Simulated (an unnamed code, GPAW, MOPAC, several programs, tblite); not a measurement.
# GeSe (GeS-type puckered monolayer) from semi-empirical methods to plane-wave DFT

GeSe as a GeS-type puckered monolayer, relaxed with r2SCAN in the unnamed code, was computed with several methods. In-plane lattice: a = 4.727 Å, b = 3.767 Å, γ = 90.0°; thickness between the outer nuclei 2.60 Å. Around Ge lie 3 Se at 2.53–2.56 Å; around Se lie 3 Ge at 2.53–2.56 Å. No spin polarisation. The prototype was imposed, so other structures may be more stable.

```
CELL_PARAMETERS angstrom
4.72700 0.00000 0.00000
0.00000 3.76668 0.00000
0.00000 0.00000 28.58980
ATOMIC_POSITIONS crystal
Ge 0.11735 0.00000 0.37784
Se 0.48265 0.50000 0.37239
Ge 0.61735 0.50000 0.28673
Se 0.98265 0.00000 0.29218
```
Two periodic directions, a and b.

Gaps and times are for a single point on this cell. Times are rough, from shared hosts (Arm Neoverse V1), and each method has its own mesh and cell size. PM6 (MOPAC): levels, charges or heat of formation failed a check of plausibility, so no values are given. PM6 (MOPAC), PM7 (MOPAC), GFN1-xTB (tblite), GFN2-xTB (tblite) treat a cluster of cells at its zone centre, which samples few k points: where these miss a band edge, the gap comes out too large for that reason alone. Gaps from k meshes are read at a limited set of points (mesh, symmetry points, PBE's band edges), so each method's own least gap may be somewhat smaller. xTB and the PM methods were fitted mostly to molecules, and can miss a solid's gap by electronvolts. Minimal bases can be far off for gaps. GLLB-SC's gap includes the derivative discontinuity. d marks a direct gap, i an indirect one (no mark: not told apart), a dash a value that wasn't computed or didn't pass its checks.

| method | kind | gap (eV) | atoms computed | processor time |
| --- | --- | --- | --- | --- |
| PM6 (MOPAC) | semi-empirical | – | 24 | – |
| PM7 (MOPAC) | semi-empirical | 4.46 | 24 | – |
| GFN1-xTB (tblite) | tight binding | 2.28 | 24 | – |
| GFN2-xTB (tblite) | tight binding | 2.64 | 24 | – |
| PBE/single zeta (GPAW) | small basis | 1.71 i | 4 | – |
| light PBE (260 eV and a coarse mesh) | light plane-wave | 1.51 i | 4 | 7.6 s |
| PBE | semilocal | 1.50 i | 4 | 43 s |
| GLLB-SC (GPAW) | model potential | 2.48 | 4 | – |
| r2SCAN | semilocal | 1.79 i | 4 | 100 s |

Against r2SCAN (1.79 eV) and with closed or daggered gaps left aside, the nearest gap at the points sampled is that of PBE/single zeta (GPAW) (-0.08 eV) and the farthest that of PM7 (MOPAC) (+2.67 eV). r2SCAN is only a yardstick of convenience: semilocal gaps usually lie below measured ones, which GLLB-SC and hybrids aim to mend.

Spin-orbit coupling is left out.
